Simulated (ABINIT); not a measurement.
The system is PrN.

```xyz
2
Lattice="0.0000 2.5750 2.5750 2.5750 0.0000 2.5750 2.5750 2.5750 0.0000" Properties=species:S:1:pos:R:3 pbc="T T T"
Pr    2.5750    2.5750    2.5750
N     0.0000    0.0000    0.0000
```

The cell comes from a database or a generator and needn't be the stable form of this composition.

Base run:

- Program: ABINIT 10.8.3 (patched build)
- Functional: PBE
- Potentials or basis: JTH PAW PBE v2.0
- Cutoff: 680 eV
- k mesh: 6 × 6 × 6
- Occupations: gaussian, width 0.05 eV
- Spin: collinear spin, ferromagnetic start
- Starting moments: [2.0, 0.0] μB
- Hubbard terms: Pr f U = 6 eV

Its results: band gap on the k mesh none (metal or under the smearing width); net moment 1.70 μB per cell; site moments Pr +1.69; N -0.06 μB.

**Question.** The run is repeated on the same cell with these changes: functional from PBE to LDA; potentials or basis from JTH PAW PBE v2.0 to JTH PAW LDA v2.0. What comes out?

**Answer.** Band gap on the k mesh none (metal or under the smearing width); net moment 1.97 μB per cell; site moments Pr +2.00; N -0.11 μB.

Caveats: the magnetic or orbital state may not be the lowest; spin-orbit coupling is left out, which moves the levels of the heavy elements.

Wall times with 2 atoms in the input: LDA+U single point, 83 s; PBE+U single point, 1.8 min. They ran on one thread of Arm Neoverse V1. Launch command: `abinit run.abi > log 2>&1`. Each time covers all that its run computed. The hosts were shared with other jobs, which can slow a run.
